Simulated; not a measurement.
## Si2N2O: 14N nuclear quadrupole resonance

Cell: a measured structure from the Crystallography Open Database (COD), its atoms then relaxed with PBE in this cell.

Space group Cmc2_1 (No. 36); a = 8.8690, b = 5.4930, c = 4.8490 Å.

```
site  Wyckoff  site symmetry       x       y       z
  Si       8b              1  0.1757  0.8472  0.7238
   N       8b              1  0.2141  0.8746  0.3766
   O       4a            m..  0.5000  0.2755  0.7833
```

One atom of each set is listed; the run and its k-mesh use a cell of 10 atoms with edges of 5.22, 5.22, 4.85 Å.

Method: Kohn–Sham DFT, r2SCAN, plane waves and PAW, scalar-relativistic, 500 eV cutoff, Γ-centred 7×7×6 k-points, Fermi–Dirac smearing 0.02 eV.

14N: I = 1, Q = 20.44 mb (year-2017 value). Static lattice, zero field.

Problem. The simulated lines lie at 0.0422, 1.73, 1.77 MHz. What are |C_Q|, η and |V_zz| at N?

Solution. For I = 1 the lines are ν± = (3/4)|C_Q|(1 ± η/3) and ν₀ = |C_Q|η/2. Here |C_Q| = 2.33 MHz, η = 0.04 and |V_zz| = 4.72 × 10²¹ V/m². The calculation gives V_zz negative; the lines don't show the sign. The site has 3 Si at 1.72–1.73 Å.

At N V_zz stands upright on the plane through its three neighbours (within 2°).

The largest force is 0.3 eV/Å, so the atoms aren't at the calculated equilibrium and relaxing them would move these values.

Cost: the run behind this (10 atoms in its input) took 16 s on 4 threads of Intel Xeon Platinum 8488C (Sapphire Rapids), with a peak memory of 0.78 GiB. Launch command: `dft run input.yaml --threads 4 --pin off --max-ram 8192MiB --backend cpu --events-out ev --progress --plain --runs-dir out`. The host was shared, and the program was a development build.
